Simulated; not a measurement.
**Ordered cells of (B,Sc)N on the wurtzite lattice**

Small ordered supercells, each relaxed with r2SCAN in a PAW code; x is the share of Sc. They stand for particular orderings, not for the random alloy. All cells are spin-unpolarised, without nuclear motion, and some may be hypothetical.

ScB3N4 (P3m1, 8 atoms):
Space group P3m1 (No. 156). a = 2.728 Å, b = 2.728 Å, c = 9.466 Å, α = 90.00°, β = 90.00°, γ = 120.00°
```json
{"atom": "B", "site": "1b", "symmetry": "3m.", "x": "0.3333", "y": "0.6667", "z": "0.0327"}
{"atom": "B", "site": "1b", "symmetry": "3m.", "x": "0.3333", "y": "0.6667", "z": "0.4750"}
{"atom": "B", "site": "1c", "symmetry": "3m.", "x": "0.6667", "y": "0.3333", "z": "0.2542"}
{"atom": "Sc", "site": "1c", "symmetry": "3m.", "x": "0.6667", "y": "0.3333", "z": "0.7526"}
{"atom": "N", "site": "1b", "symmetry": "3m.", "x": "0.3333", "y": "0.6667", "z": "0.1998"}
{"atom": "N", "site": "1b", "symmetry": "3m.", "x": "0.3333", "y": "0.6667", "z": "0.6359"}
{"atom": "N", "site": "1c", "symmetry": "3m.", "x": "0.6667", "y": "0.3333", "z": "0.4203"}
{"atom": "N", "site": "1c", "symmetry": "3m.", "x": "0.6667", "y": "0.3333", "z": "0.9794"}
```

Sc3BN4 (P3m1, 8 atoms, coordination lost):
Space group P3m1 (No. 156). a = 3.388 Å, b = 3.388 Å, c = 10.091 Å, α = 90.00°, β = 90.00°, γ = 120.00°
```
atom  site  symmetry       x       y       z
   B    1b       3m.  0.3333  0.6667  0.0222
  Sc    1b       3m.  0.3333  0.6667  0.4895
  Sc    1c       3m.  0.6667  0.3333  0.2137
  Sc    1c       3m.  0.6667  0.3333  0.7661
   N    1b       3m.  0.3333  0.6667  0.1629
   N    1b       3m.  0.3333  0.6667  0.6970
   N    1c       3m.  0.6667  0.3333  0.4226
   N    1c       3m.  0.6667  0.3333  0.9761
```

Sc3BN4 (Cm, 8 atoms, coordination lost):
Space group Cm (No. 8). a = 11.075 Å, b = 3.664 Å, c = 6.372 Å, α = 90.00°, β = 122.47°, γ = 90.00°
```csv
atom,site,symmetry,x,y,z
B,2a,m,0.9487,0.0000,0.4944
Sc,2a,m,0.3267,0.0000,0.6760
N,2a,m,0.8161,0.0000,0.4620
N,2a,m,0.0495,0.0000,0.4372
Sc,2a,m,0.0268,0.5000,0.2288
Sc,2a,m,0.7381,0.0000,0.0436
N,2a,m,0.3098,0.0000,0.9863
N,2a,m,0.0344,0.5000,0.9217
```

d is direct, i indirect.
```csv
cell,x,volume (Å³/atom),"gap, PBE (eV)","gap, r2SCAN (eV)","gap, HSE06 (eV)"
"ScB3N4 (P3m1, 8 atoms)",0.250,7.62,1.59 i (A → M),1.83 i (A → M),2.67 i (A → M)
"Sc3BN4 (P3m1, 8 atoms, coordination lost)",0.750,12.54,1.83 i (H → Γ),2.09 i (H → Γ),2.85 i (L → Γ)
"Sc3BN4 (Cm, 8 atoms, coordination lost)",0.750,13.63,1.96 i (A → D₂–A (0.50)),"2.26 i (A → (0.365, -0.370, -1/2))","2.97 i (A → (0.365, -0.370, -1/2))"
```

Problem. Which of the orderings at x = 0.750 has the lowest r2SCAN energy?

Solution. Sc3BN4 (Cm, 8 atoms, coordination lost); above it Sc3BN4 (P3m1, 8 atoms, coordination lost) by 172 meV an atom.

Where an edge lies off the special points, it is a point of the mesh or the k point where a search put PBE's edge or least direct gap, reused for the other functionals, whose own edges may lie a little apart.

Coordinates of k points refer to the reciprocal vectors of the primitive cell of the runs.

The meshes of the hybrids are coarse, so their gaps aren't converged to the digits shown.

Wall time of the runs with 8 atoms in the input: PBE band structure (3 runs), 3 to 13 s each; r2SCAN single point (3 runs), 5.4 to 24 s each; r2SCAN relaxation (3 runs), 17 to 57 s each; HSE06 single point (3 runs), 35 s to 2.2 min each; PBE relaxation (3 runs), 12 s to 2.6 min each. They ran on 4 threads of AMD EPYC 9B45 (Zen 5) or Arm Neoverse V2. Launch command: `dft run input.yaml --threads 4 --pin off --max-ram 6451MiB --backend cpu --events-out ev --progress --plain --runs-dir out`. Each time covers all that its run computed. The hosts were shared, so the times are rough. The program was a development build.
